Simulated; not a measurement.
Stability test of a KCrF3 cell

Theory: DFT PBE, scalar-relativistic, plane waves, PAW. Cutoff 420 eV; k points 10×10×10 on the computed 5-atom cell (Γ-centred); Gaussian smearing, width 0.10 eV; collinear spin from starting moments 0 3.51 0 0 0 μB.

The cell below (5 atoms, Pm-3m (No. 221)) is relaxed within its symmetry. It is a trial structure, and others of KCrF3 can lie lower.

```
CELL_PARAMETERS angstrom
4.19545 0.00000 0.00000
0.00000 4.19545 0.00000
0.00000 0.00000 4.19545
ATOMIC_POSITIONS crystal
K 0.00000 0.00000 0.00000
Cr 0.50000 0.50000 0.50000
F 0.00000 0.50000 0.50000
F 0.50000 0.00000 0.50000
F 0.50000 0.50000 0.00000
```

For the test it was strained at random by about 1.5 %, the atoms were moved at random (σ = 0.15 Å), and all was relaxed without symmetry on a coarse k mesh of 6×6×6 with 0.1 eV smearing. The unmoved cell, run with the same settings, is the reference; differences of a few meV/atom aren't resolved.

Problem. Is the structure stable against such a distortion?

Solution. It returns to Pm-3m (No. 221) at a loose tolerance of 0.1 Å, within 1 meV/atom of the reference. No instability shows in this cell, though one random start can't exclude a very soft mode.

Symmetry holds off the tilts and polar distortions that many cubic perovskites undergo.

Cost: 3 runs of about 8.2 core-minutes in all, on Arm Neoverse V2 (shared hosts).